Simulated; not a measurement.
## One crystal, many levels of theory: AlGaAs2 (zincblende [001] superlattice) (P-4m2)

What gap does each level of theory give for AlGaAs2 (zincblende [001] superlattice) (P-4m2), and in what time?

Method: density functionals, hybrids and G0W0, plane waves, PAW.

The structure was built from a prototype and need not be the compound's stable phase.

**1. Set-up**

It takes space group P-4m2 (No. 115, tetragonal). The conventional cell has a = 4.012 Å, b = 4.012 Å, c = 11.308 Å, α = 90.00°, β = 90.00°, γ = 90.00°. Nearest to Ga lie 4 As at 2.45 Å. As has 4 Ga at 2.45 Å nearest. As has 2 Al at 2.45 Å and 2 Ga at 2.45 Å nearest. Al has 4 As at 2.45 to 2.46 Å nearest. Nearest to As lie 4 Al at 2.46 Å. It derives from GaAs. Farther neighbours are not listed.

The structure was relaxed with PBEsol. The runs that relaxed it are not among those shown. The default PAW set here is soft_1. Its files were made with PBE; for other functionals the partial waves and projectors stay those of PBE.

**2. PBEsol on the 6×6×2 mesh**

Levels along a band path and on the mesh show where this functional puts the band edges.

This step: DFT, PBEsol, plane waves, PAW.

The input, input.yaml:

```yaml
crystal:
  lattice:
    - [4.0121004254, 0.0, 0.0]
    - [0.0, 4.0121774824, 0.0]
    - [0.0, 0.0, 11.3080197639]
  atoms:
    - { symbol: Ga, position: [0.0, 0.0, 0.0626448666] }
    - { symbol: As, position: [0.5, 0.0, 0.1872745596] }
    - { symbol: Ga, position: [0.5, 0.5, 0.3118934675] }
    - { symbol: As, position: [0.0, 0.5, 0.4369768512] }
    - { symbol: Al, position: [0.0, 0.0, 0.5619357869] }
    - { symbol: As, position: [0.5, 0.0, 0.6872607466] }
    - { symbol: Al, position: [0.5, 0.5, 0.8125828688] }
    - { symbol: As, position: [0.0, 0.5, 0.9375483135] }
kpoints:
  mp_grid: { grid: [6, 6, 2] }
  band_path:
    path:
      - [[0.0, 0.0, 0.0], [0.5, 0.0, 0.0], [0.5, 0.5, 0.0], [0.0, 0.5, 0.0], [0.0, 0.0, 0.0], [0.0, 0.0, 0.5], [0.5, 0.0, 0.5], [0.5, 0.5, 0.5], [0.0, 0.5, 0.5], [0.0, 0.0, 0.5]]
      - [[0.5, 0.0, 0.0], [0.5, 0.0, 0.5]]
      - [[0.0, 0.5, 0.0], [0.0, 0.5, 0.5]]
      - [[0.5, 0.5, 0.0], [0.5, 0.5, 0.5]]
    npoints: 10
hamiltonian:
  xc: pbesol
  pseudopotentials: { kind: paw, paw: { folder: "./paw" } }
scf:
  occupations: { method: fermi_dirac, width: 0.02 }
  n_extra_bands: 6
output:
  eigenvalues: true
  forces: true
  stress: true
  write_density: true
  write_potential: true
  elf: true
  volumetric_format: npy
```

On the command line:

```console
$ dft run input.yaml --threads 3 --pin off --max-ram 92160MiB --backend cuda --events-out ev --progress --plain --runs-dir out --devices 1 --max-vram 13GiB
```

Numbers of over 12 decimals in the logs are rounded to 6 here.

Output:

```text
Warning: 4 symmetry operations that the atoms keep within the bar at which the run's group was sought (crystal.symmetry.tolerance 1.0e-5, or twice it) were not taken beside the 4 unitary ones that the detection took (of a slab, those that keep its plane). If the more symmetric cell is meant, write the vectors of crystal.lattice to more decimals, or, with the positions in fractional coordinates, give it by lengths and [...]
Warning: <dir> the record states the generating functional pbe (its physics header spells it `PBE`), which answers neither for hamiltonian.xc's functional nor for the pbesol family's — results may be inconsistent (PPs are generated against a specific XC)
Warning: <dir> the record states the generating functional pbe (its physics header spells it `PBE`), which answers neither for hamiltonian.xc's functional nor for the pbesol family's — results may be inconsistent (PPs are generated against a specific XC)
Warning: <dir> the record states the generating functional pbe (its physics header spells it `PBE`), which answers neither for hamiltonian.xc's functional nor for the pbesol family's — results may be inconsistent (PPs are generated against a specific XC)
scf.n_extra_bands = 6 over 46 filled bands (N_el = 92.0): the run solves 52 bands
GPUs: using 1 of 1 available (devices: 1).
Engine: dft, x86_64-unknown-linux-gnu
Pseudopotentials: kind: paw
Pseudopotential: Ga, paw, valence charge 13, recommended cutoff 420 eV (normal), <dir>
Pseudopotential: As, paw, valence charge 15, recommended cutoff 420 eV (normal), <dir>
Pseudopotential: Al, paw, valence charge 3, recommended cutoff 420 eV (normal), <dir>
Functional definition: PBEsol
  exchange = pbesol_x
  correlation = pbesol_c
device memory: the entry about to start is reckoned to put 3.5 GiB on a device that reports 72.3 GiB free (of which the cap on the GPU budget leaves the run 13.0 GiB)
GPU FFT provider: cuFFT
GPU libraries: cuBLAS 13.8.2, cuFFT 12.4.0, cuSOLVER 12.3.4
Crystal: 8 atoms, lattice volume = 182.028 Å³
Basis set: ecut = 420 eV, 3549 PW (Γ), exchange–correlation on 54×54×160 points (8 copies of the dense FFT grid, shifted against one another)
Bands: 52, of which v1, the nominal top of the filled ones, is band 46 counted from 1 (45 counted from 0)
Symmetry: 4 space group operations
Space group: Pmm2 (ITA 25), of the structure as read, at distance tolerance 5.7e-5 Å
k-points: 32 of 72
Non-local potential: Ga, projectors of the file, l = 0: 2, l = 1: 2, l = 2: 3, l = 3: 1
Non-local potential: As, projectors of the file, l = 0: 2, l = 1: 2, l = 2: 3, l = 3: 1
Non-local potential: Al, projectors of the file, l = 0: 2, l = 1: 2, l = 2: 1
PAW form: soft (Blöchl's): semilocal exchange-correlation on the pseudo side does not see the compensation charge
PAW frozen core: Ga, regenerated for the run's functional, and the local potential with it (the file was generated under x = pbe(κ = 0.804, μ = 0.219515), c = pbe(β = 0.066725))
PAW frozen core: As, regenerated for the run's functional, and the local potential with it (the file was generated under x = pbe(κ = 0.804, μ = 0.219515), c = pbe(β = 0.066725))
PAW frozen core: Al, regenerated for the run's functional, and the local potential with it (the file was generated under x = pbe(κ = 0.804, μ = 0.219515), c = pbe(β = 0.066725))
PAW one-centre angular grid: Ga, 590 points (default); XC on 64 Gauss nodes
PAW one-centre angular grid: As, 590 points (default); XC on 64 Gauss nodes
PAW one-centre angular grid: Al, 110 points (default); XC on 64 Gauss nodes
Initial density: superposition of atomic densities (chi_scale 0.1, normalization cell, long waves kept (reshape's long-wave potential 0.18 eV rms))
Initial wavefunctions: pseudopotential atomic-orbital guess
GPU buffer pool allocated for 58320 grid points (all kernels)
GPU transforms: local potential and band sums: pruned to the plane-wave sphere, on 27×27×75
Functional: x = pbesol(κ = 0.804, μ = 0.123457), c = pbesol(β = 0.046)
SCF iter   1: F=—  HF=-27791.211554 eV  |F-HF|=—  |Δ(HF+E_count)|=         —  Δρ=4.16e-2  dr2=2.38e0  ethr=3.10e-3  ⟨swp⟩=6.5  Hψ=6170  notcnv=0
preconditioner: auto → Resta (q_TF=auto, 2.435 Å⁻¹)  ε∞=3.7  [insulator: Δε(μ)=1.190 eV  Ē_g=12.128 eV  σ=0.020 eV  W_gap=1.00  n_scr=48 (ndim 8)  ℏωp=19.8 eV  f_vac=0.000  D(μ)=0.00/eV (n_scr^D=0)  ε∞_Penn≈3.7]
SCF iter   2: F=—  HF=-27790.802199 eV  |F-HF|=—  |Δ(HF+E_count)|=   4.09e-1  Δρ=2.26e-2  dr2=7.45e-1  ethr=2.59e-3  ⟨swp⟩=2.1  Hψ=2122  notcnv=0  defer=58
SCF iter   3: F=—  HF=-27790.621050 eV  |F-HF|=—  |Δ(HF+E_count)|=   1.81e-1  Δρ=4.33e-3  dr2=5.76e-2  ethr=8.10e-4  ⟨swp⟩=2.0  Hψ=2572  notcnv=0  defer=58
SCF iter   4: F=—  HF=-27790.594425 eV  |F-HF|=—  |Δ(HF+E_count)|=   2.66e-2  Δρ=2.04e-3  dr2=6.06e-3  ethr=6.26e-5  ⟨swp⟩=3.1  Hψ=2722  notcnv=0  defer=58
SCF iter   5: F=—  HF=-27790.597456 eV  |F-HF|=—  |Δ(HF+E_count)|=   3.03e-3  Δρ=5.06e-4  dr2=8.91e-4  ethr=6.58e-6  ⟨swp⟩=2.0  Hψ=2620  notcnv=0  defer=58
SCF iter   6: F=—  HF=-27790.597550 eV  |F-HF|=—  |Δ(HF+E_count)|=   9.43e-5  Δρ=1.73e-4  dr2=6.23e-5  ethr=9.69e-7  ⟨swp⟩=2.0  Hψ=2598  notcnv=0  defer=58
SCF iter   7: F=—  HF=-27790.597926 eV  |F-HF|=—  |Δ(HF+E_count)|=   3.75e-4  Δρ=6.25e-5  dr2=5.45e-6  ethr=6.78e-8  ⟨swp⟩=2.0  Hψ=3124  notcnv=0  defer=58
SCF iter   8: F=—  HF=-27790.597931 eV  |F-HF|=—  |Δ(HF+E_count)|=   4.97e-6  Δρ=2.84e-5  dr2=9.45e-7  ethr=5.92e-9  ⟨swp⟩=2.0  Hψ=3078  notcnv=0  defer=58
SCF iter   9: F=-27790.597931 eV  HF=-27790.597931 eV  |F-HF|=2.12e-8  |Δ(HF+E_count)|=   2.35e-7  Δρ=4.86e-6  dr2=2.85e-8  ethr=1.09e-10  ⟨swp⟩=13.0  Hψ=13135  notcnv=0
SCF 1 converged in 9 iterations: F = -27790.597931 eV  dr2 = 2.85e-8
[...]
device memory: the entry about to start is reckoned to put 3.0 GiB on a device that reports 67.9 GiB free (of which the cap on the GPU budget leaves the run 13.0 GiB)
NSCF: frozen V_eff on 124 k-points
SCF converged after 9 iterations
Free energy (F): -27790.597931 eV
Harris-Foulkes:  -27790.597931 eV  (|F-HF|=2.12e-8)
Internal energy: -27790.597931 eV  (E = F + TS)
E sigma→0 (E₀):  -27790.597931 eV
Fermi energy:    7.389079 eV
--- Per-component energies (eV) ---
  E_band       = -1212.015829
  E_kinetic    = 660.962206
  E_local      = -13466.933531  (includes V_loc(G=0)·N_el)
  E_nonlocal   = -1731.570988
  E_hartree    = 7533.132248
  E_xc         = -480.347704
  E_vxc        = -465.743228  (∫ρ·V_xc dr)
  E_paw        = -12702.714823  (= ΣΔE_a)
  E_vpaw       = -1274.993092  (= ΣTr[D̂ρ^β])
  E_aug_tail   = -0.000538  (compensation charges beyond the density's cutoff)
  E_ewald      = -7608.754760
  E_core_change = 5.629957  (= ΣΔE_core)
  E_smearing   = -0.000000  (= −TS)
  E_closure    = 0.000000  (closes the sum)
  Σ components = -27790.597931   (vs F -27790.597931, Δ=0.00e0)
--- Forces (eV/Å), atoms counted from 1 ---
  atom   1  Ga     0.00000000     0.00000000     0.00028395
  atom   2  As     0.00000000    -0.00000000    -0.00065504
  atom   3  Ga     0.00000000    -0.00000000    -0.00089582
  atom   4  As     0.00000000    -0.00000000    -0.00109902
  atom   5  Al     0.00000000    -0.00000000    -0.00076470
  atom   6  As     0.00000000    -0.00000000    -0.00000293
  atom   7  Al     0.00000000     0.00000000     0.00119997
  atom   8  As     0.00000000     0.00000000     0.00193304
  max |Σ_I F_I| component: 5.38e-7 eV/Å
--- Stress (GPa, compression-positive) ---
       -0.002550       0.000000      -0.000000
        0.000000      -0.004929      -0.000000
       -0.000000      -0.000000      -0.005085
  P = ⅓ Tr σ = -0.0042 GPa (-0.042 kbar)
--- Band table (eV; the first three rows and the last of 32) ---
  k-point 0: bands = [... 42 lower, 5.3213, 6.8422, 6.8423, 6.8436, 7.9132, 8.1742, 8.6403, 9.1232, ... 2 higher]
  k-point 1: bands = [... 42 lower, 6.1327, 6.1328, 6.3802, 6.3804, 8.2245, 8.5430, 9.0572, 9.1152, ... 2 higher]
  k-point 2: bands = [... 42 lower, 5.4194, 5.4386, 6.2569, 6.7531, 8.5604, 9.0431, 9.5158, 9.7278, ... 2 higher]
  k-point 31: bands = [... 42 lower, 4.0033, 4.0384, 4.0605, 4.0833, 9.0114, 9.2413, 9.3356, 9.5661, ... 2 higher]
```

Wall time 17 s (1 × NVIDIA H100 80GB HBM3 (shared by 6 runs) with 3 threads of AMD EPYC 7R13 (Zen 3), shared host); peak memory 1.1 GiB; 9.8 s of CPU time.

In the SCF lines HF is the Harris–Foulkes energy and dr2 the Hartree energy of the density residual, in eV; the loop may stop once dr2 is under the threshold and the program's other checks hold. Hψ counts applications of the Hamiltonian.

This step gave:

| Property | Result |
| --- | --- |
| pressure | -0.004188 GPa |
| filled bands | 46 |
| gap | 1.070 eV |
| valence top at | Γ |
| conduction bottom at | Γ |
| least direct gap | 1.070 eV |

Over mesh and path the gap is 1.070 eV, direct, at k = Γ. The program's warnings for this run: near symmetry operations not taken; pseudo functional mismatch.

**3. PBEsol+SOC on the 6×6×2 mesh**

This run has two-component orbitals with spin-orbit coupling.

This step: DFT, PBEsol with spin-orbit coupling, plane waves, PAW.

The input, input.yaml:

```yaml
crystal:
  lattice:
    - [4.0121004254, 0.0, 0.0]
    - [0.0, 4.0121774824, 0.0]
    - [0.0, 0.0, 11.3080197639]
  atoms:
    - { symbol: Ga, position: [0.0, 0.0, 0.0626448666] }
    - { symbol: As, position: [0.5, 0.0, 0.1872745596] }
    - { symbol: Ga, position: [0.5, 0.5, 0.3118934675] }
    - { symbol: As, position: [0.0, 0.5, 0.4369768512] }
    - { symbol: Al, position: [0.0, 0.0, 0.5619357869] }
    - { symbol: As, position: [0.5, 0.0, 0.6872607466] }
    - { symbol: Al, position: [0.5, 0.5, 0.8125828688] }
    - { symbol: As, position: [0.0, 0.5, 0.9375483135] }
kpoints:
  mp_grid: { grid: [6, 6, 2] }
  band_path:
    path:
      - [0.0, 0.0, 0.0]
      - [0.5, 0.0, 0.0]
      - [0.5, 0.5, 0.0]
      - [0.0, 0.5, 0.0]
      - [0.0, 0.0, 0.5]
      - [0.5, 0.0, 0.5]
      - [0.5, 0.5, 0.5]
      - [0.0, 0.5, 0.5]
    npoints: 1
hamiltonian:
  xc: pbesol
  pseudopotentials: { kind: paw_fr, paw: { folder: "./paw" } }
scf:
  occupations: { method: fermi_dirac, width: 0.02 }
  n_extra_bands: 12
magnetization:
  noncollinear: true
  spin_orbit: true
output:
  eigenvalues: true
  forces: true
  stress: true
```

Output:

```text
[...]
GPUs: using 1 of 1 available (devices: 1).
[...]
non-collinear run that drives no moment, with spin-orbit: no starting moment large enough to seed its density (crystal.atoms[].spin), no starting occupations that ask for one, no magnetisation constraint and no magnetic field, so the semilocal B_xc is pinned to zero
[...]
GPU FFT provider: cuFFT
GPU libraries: cuBLAS 13.8.2, cuFFT 12.4.0, cuSOLVER 12.3.4
Crystal: 8 atoms, lattice volume = 182.028 Å³
Basis set: ecut = 420 eV, 3549 PW (Γ), exchange–correlation on 54×54×160 points (8 copies of the dense FFT grid, shifted against one another)
Bands: 104, of which v1, the nominal top of the filled ones, is band 92 counted from 1 (91 counted from 0)
Symmetry: 4 space group operations + 4 with time reversal
[...]
k-points: 32 of 72
[...]
atom   4  As     0.00000000    -0.00000000    -0.00158234
  atom   5  Al     0.00000000    -0.00000000    -0.00080596
  atom   6  As     0.00000000    -0.00000000    -0.00000127
  atom   7  Al     0.00000000     0.00000000     0.00123737
  atom   8  As     0.00000000     0.00000000     0.00241338
  max |Σ_I F_I| component: 1.25e-7 eV/Å
--- Stress (GPa, compression-positive) ---
       -0.008393       0.000000      -0.000000
        0.000000      -0.010769      -0.000000
       -0.000000      -0.000000      -0.010030
  P = ⅓ Tr σ = -0.0097 GPa (-0.097 kbar)
--- Band table (eV; the first three rows and the last of 32) ---
  k-point 0: bands = [... 88 lower, 6.9462, 6.9462, 6.9471, 6.9471, 7.9146, 7.9146, 8.1741, 8.1741, ... 8 higher]
  k-point 1: bands = [... 88 lower, 6.3013, 6.3013, 6.4667, 6.4667, 8.2242, 8.2242, 8.5428, 8.5428, ... 8 higher]
  k-point 2: bands = [... 88 lower, 6.2171, 6.2648, 6.7672, 6.7722, 8.5561, 8.5640, 9.0349, 9.0517, ... 8 higher]
  k-point 31: bands = [... 88 lower, 4.0689, 4.0689, 4.1006, 4.1006, 9.0094, 9.0094, 9.2393, 9.2393, ... 8 higher]
[key lines of the parts left out:]
SCF converged after 9 iterations
Magnetization: |M| = 0.0000 μB,  M = (+0.0000, +0.0000, +0.0000) μB
Free energy (F): -27791.235098 eV
Fermi energy:    7.437576 eV
```

The job ended after 26 s (1 × NVIDIA H100 80GB HBM3 (shared by 6 runs) with 3 threads; peak memory 1.1 GiB; 9.6 s of CPU time).

This step gave:

```yaml
pressure: -0.009731 GPa
gap: 0.9674 eV
valence_top_at: Γ
conduction_bottom_at: Γ
least_direct_gap: 0.9674 eV
```

Over mesh and listed points the gap is 0.967 eV, direct, at k = Γ. PBEsol+SOC against PBEsol: 0.967 − 1.070 = −0.103 eV, with the same mesh, set of files (read in its fully relativistic form for the spin-orbit run) and cutoff, and both edges at the same k points. The spin-orbit run sees mesh and listed points alone, so its gap is an upper bound: the coupling can move an edge off these points, the more so as this crystal has no centre of inversion, and the change over the zone, its sign included where it is small, is not known. The program's warnings for this run: near symmetry operations not taken; pseudo functional mismatch.

**4. HSE06 on the 4×4×2 mesh**

HSE06 mixes in a quarter of exact exchange at short range.

This step: DFT, HSE06, plane waves, PAW.

input.yaml, as its differences from that of step 3:

```diff
@@ -15,3 +15,3 @@
 kpoints:
-  mp_grid: { grid: [6, 6, 2] }
+  mp_grid: { grid: [4, 4, 2] }
   band_path:
@@ -28,13 +28,8 @@
 hamiltonian:
-  xc: pbesol
-  pseudopotentials: { kind: paw_fr, paw: { folder: "./paw" } }
+  xc: hse06
+  pseudopotentials: { kind: paw, paw: { folder: "./paw" } }
 scf:
-  occupations: { method: fermi_dirac, width: 0.02 }
-  n_extra_bands: 12
-magnetization:
-  noncollinear: true
-  spin_orbit: true
+  occupations: { method: fixed }
+  n_extra_bands: 6
 output:
   eigenvalues: true
-  forces: true
-  stress: true
```

Output:

```text
[...]
GPUs: using 1 of 1 available (devices: 1).
[...]
davidson cushion auto → on  (no smearing: the cushion is to keep the highest requested band from converging to the state above it; pin scf.eigensolver.cushion to override)
[...]
GPU FFT provider: cuFFT
GPU libraries: cuBLAS 13.8.2, cuFFT 12.4.0, cuSOLVER 12.3.4
Crystal: 8 atoms, lattice volume = 182.028 Å³
Basis set: ecut = 420 eV, 3549 PW (Γ)
[...]
E sigma→0 (E₀):  -28075.734711 eV
Fermi energy:    6.553199 eV
[...]
--- Band table (eV; the first three rows and the last of 18) ---
  k-point 0: bands = [... 42 lower, 4.8912, 6.5289, 6.5290, 6.5532, 8.5342, 8.6434, 9.1082, 9.5904, ... 2 higher]
  k-point 1: bands = [... 42 lower, 5.7735, 5.7736, 6.0465, 6.0467, 8.6630, 8.9763, 9.5914, 9.6218, ... 2 higher]
  k-point 2: bands = [... 42 lower, 5.1303, 5.1515, 5.3110, 6.2874, 9.2812, 9.7663, 9.9567, 10.4557, ... 2 higher]
  k-point 17: bands = [... 42 lower, 3.5085, 3.5314, 3.5581, 3.5694, 9.4678, 9.7051, 9.7969, 10.0345, ... 2 higher]
[key lines of the parts left out:]
Free energy (F): -28075.734711 eV
```

Elapsed: 52 s, on 1 × NVIDIA H100 80GB HBM3 (shared by 6 runs) with 3 threads; peak memory 1.5 GiB.

This step gave:

- gap: 1.981 eV
- valence top at: Γ
- conduction bottom at: Γ
- least direct gap: 1.981 eV
- exact-exchange fraction: 0.25

Over mesh and listed points the gap is 1.981 eV, direct, at k = Γ. HSE06 against PBEsol: 1.981 − 1.070 = +0.911 eV. The runs also differ in mesh (6×6×2 and 4×4×2), so how much of this comes from the functional alone is not known. The program's warnings for this run: near symmetry operations not taken.

[end of part 1 of 2]

[Paths, hosts, dates, memory and timing lines, banners, echoed tables and standing remarks are left out of the program output.]

[Logs are printed without paths, hosts, clocks, repeated set-up lines and the standing remarks that a program may print on its own settings, such as how far it seeks lower states.]

[Runs of the session that timed out or met a known fault of the program may be left out.]

[Cells called generated may have been cut or substituted from an entry of the Crystallography Open Database or the Materials Project.]

[Hosts, paths, dates, database ids (printed as entryN), source tags and the programs' standing remarks are cut or masked in the printed files.]

[Where an RPA ε∞ is given, it is that of the G0W0 mesh and is not shown converged in it. Names of k-points follow the symmetry that the program found, which can be lower than the space group named. Band edges on a path are those of the sampled points; other points can move an edge, and change direct to indirect where valleys lie close.]

[Hybrid gaps are those of their k-mesh and are not shown converged in it.]
